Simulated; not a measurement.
Sn, fcc: geometry optimisation

Method: DFT, LDA (PW92), plane waves (420 eV) with PAW, scalar-relativistic. (PAW data from PBE, frozen cores regenerated.)

k-point mesh 11×11×11, Fermi-Dirac smearing 0.1 eV, no spin polarisation. Cell and atoms relax.

Starting structure:

```xyz
1
Lattice="0.0000 2.4111 2.4111 2.4111 0.0000 2.4111 2.4111 2.4111 0.0000" Properties=species:S:1:pos:R:3 pbc="T T T"
Sn    0.0000    0.0000    0.0000
```

Task: What cell does the relaxation end in?

Result: Fm-3m with a = 4.695 Å; 25.87 Å³ per atom against 28.03 at the start (-7.7 %).

Task: How much energy does the relaxation gain?

Result: 28.3 meV per atom.

The run behind this took 2.5 s on 2 threads (processor not recorded). The program was a development build.
